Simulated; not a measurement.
# Energy ranking of Sr4AuN3 structures

Method: DFT PBE, scalar-relativistic, plane waves, PAW. Settings: cutoff 420 eV, Γ-centred meshes spaced at most about 0.3 Å⁻¹, and about 0.25 Å⁻¹ or finer for metals (2π included), Gaussian smearing. Spin is collinear in cells that carry moments; the others ran without spin or lost their moments.

Formation energies are uncorrected and refer to the elements' standard structures at the same level (N₂ as a molecule).

Temperature and zero-point effects are left out. Only the structures computed here compete, so a lower one can exist. Spin–orbit coupling, which can matter for Au, is left out. Another magnetic order may lie lower.

Invented guesses were relaxed alike, and ends that match in structure, energy and magnetic state were merged. ΔE counts from the first row. Coordination counts N atoms around Au and Sr (those within 1.25 times the shortest such distance or 1.15 times the sum of covalent radii; a plus sign parts nearer from farther groups; the shortest distance is added where it is long for a bond; a slash parts the counts of unlike sites).

| # | reached from | type and space group | atoms | Å³/atom | coordination | ΔE (meV/atom) | gap on mesh (eV) | moments |
| --- | --- | --- | --- | --- | --- | --- | --- | --- |
| 1 | random cell | P4/mmm (No. 123) | 8 | 25.1 | Sr 2+2, Au 2 | 0 | 0.00 | none |
| 2 | Sr3PbS4 type (Pmmm) | Pmmm (No. 47) | 8 | 22.5 | Sr 2+2/4/6, Au 10 from 4.0 Å | 55 | 0.00 | parallel, 0.6 μB |
| 3 | Y4AsSe3 type (I4/mmm) | I4/mmm (No. 139) | 8 | 22.6 | Sr 4/1+4, Au 12 from 4.0 Å | 124 | 0.00 | parallel, 0.6 μB |
| 4 | Al4Ni3Pt type (P4/mmm) | P4/mmm (No. 123) | 8 | 19.2 | Sr 4/8, Au 2 from 3.7 Å | 141 | 0.00 | none |

The lowest: Space group P4/mmm (No. 123), tetragonal, a = 4.912 Å, c = 8.316 Å. Sr is surrounded by 2 N at 2.50 Å, 2 N at 2.95 Å, 5 Sr at 3.28–3.47 Å and 2 Au at 3.52 Å; Au has 2 N at 2.06 Å and 8 Sr at 3.52 Å; N on a site of symmetry 4mm has 1 Au at 2.06 Å and 4 Sr at 2.50 Å; N on a site of symmetry 4/mmm is surrounded by 8 Sr at 2.95 Å. Its energy over the elements is −0.27 eV/atom. It lies below the elements, which doesn't yet make it stable against other compounds or structures. An observed structure of this formula, if there is one, may be missing.

```
CELL_PARAMETERS angstrom
4.91239 0.00000 0.00000
0.00000 4.91239 0.00000
0.00000 0.00000 8.31649
ATOMIC_POSITIONS crystal
Sr 0.50000 0.00000 0.19702
Sr 0.00000 0.50000 0.80298
Sr 0.00000 0.50000 0.19702
Sr 0.50000 0.00000 0.80298
Au 0.50000 0.50000 0.50000
N 0.50000 0.50000 0.74742
N 0.50000 0.50000 0.25258
N 0.00000 0.00000 0.00000
```

The second: Space group Pmmm (No. 47), orthorhombic, a = 3.762 Å, b = 5.823 Å, c = 8.202 Å. Sr on a site of symmetry mmm is surrounded by 6 N at 2.78–2.91 Å; around Sr on a site of symmetry mm2 lie 2 N at 2.50 Å, 2 N at 2.94 Å and 2 Au at 3.09 Å; Au has 2 Sr at 2.91 Å and 4 Sr at 3.09 Å; N on a site of symmetry mm2 has 6 Sr at 2.78–2.94 Å; 2 more sites not described. Counting N atoms around Au and Sr, the first has Sr 2+2, Au 2 and the second has Sr 2+2/4/6, Au 10 from 4.0 Å. Cells relaxed within their symmetry can be saddle points.

```
Sr Au N
1.0
     3.76179    0.00000    0.00000
     0.00000    5.82330    0.00000
     0.00000    0.00000    8.20151
Sr Au N
4 1 3
Direct
  0.00000 0.50000 0.50000
  0.50000 0.00000 0.70139
  0.00000 0.50000 0.00000
  0.50000 0.00000 0.29861
  0.00000 0.00000 0.00000
  0.50000 0.50000 0.25113
  0.00000 0.00000 0.50000
  0.50000 0.50000 0.74887
```

Some candidate types were left out of the draw beforehand, so a known form may be missing.
